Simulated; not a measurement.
Relaxing scandium (fcc)

Computed with an electronic-structure code, DFT, r2SCAN, plane waves (500 eV) with PAW, scalar-relativistic. The PAW files were generated under PBE, with cores re-solved for the functional.

k-point mesh 12×12×12, Fermi-Dirac smearing 0.1 eV, no spin polarisation. Cell and atoms relax.

Starting structure:

```yaml
crystal:
  lattice:
    - [0.0, 2.3208600778, 2.3208600778]
    - [2.3208600778, 0.0, 2.3208600778]
    - [2.3208600778, 2.3208600778, 0.0]
  atoms:
    - { symbol: Sc, position: [0.0, 0.0, 0.0] }
hamiltonian:
  xc: r2scan
  pseudopotentials:
    kind: paw
    paw:
      Sc: "pseudopotentials/Sc.paw"
basis:
  ecutwfc: 500
  fft_grid_basis: typed
kpoints:
  mp_grid: { grid: [12, 12, 12], shift: [0, 0, 0] }
magnetization:
  spin_polarized: false
scf:
  occupations: { method: fermi_dirac, width: 0.1 }
relax:
  max_steps: 60
  f_tol: 0.01
  cell: {}
output:
  write_density: true
  write_potential: true
  elf: true
  volumetric_format: npy
```

What cell does the relaxation end in?

Fm-3m with a = 4.653 Å; 25.19 Å³ per atom against 25.00 at the start (0.7 %).

How much energy does the relaxation gain?

0.2 meV per atom.

Path of the relaxation (the plane waves are chosen anew near the end, which can shift the energy a little):

| step | E − E(final) (meV/atom) | V (Å³/atom) | P (GPa) | max force (eV/Å) |
| --- | --- | --- | --- | --- |
| 0 | 0.17 | 25.002 | 0.34 | 0.000 |
| 1 | 0.11 | 25.185 | -0.05 | 0.000 |
| 2 | 0.00 | 25.185 | -0.05 | 0.000 |

Time and hardware: the r2SCAN relaxation behind this took 8.3 s on one thread of Intel Xeon Platinum 8259CL (Skylake/Cascade Lake). The command was `dft run input.yaml --threads 1 --pin off --max-ram 3584MiB --backend cpu --events-out ev --progress --plain --runs-dir out`. The host was shared with other jobs. The program was a development build.
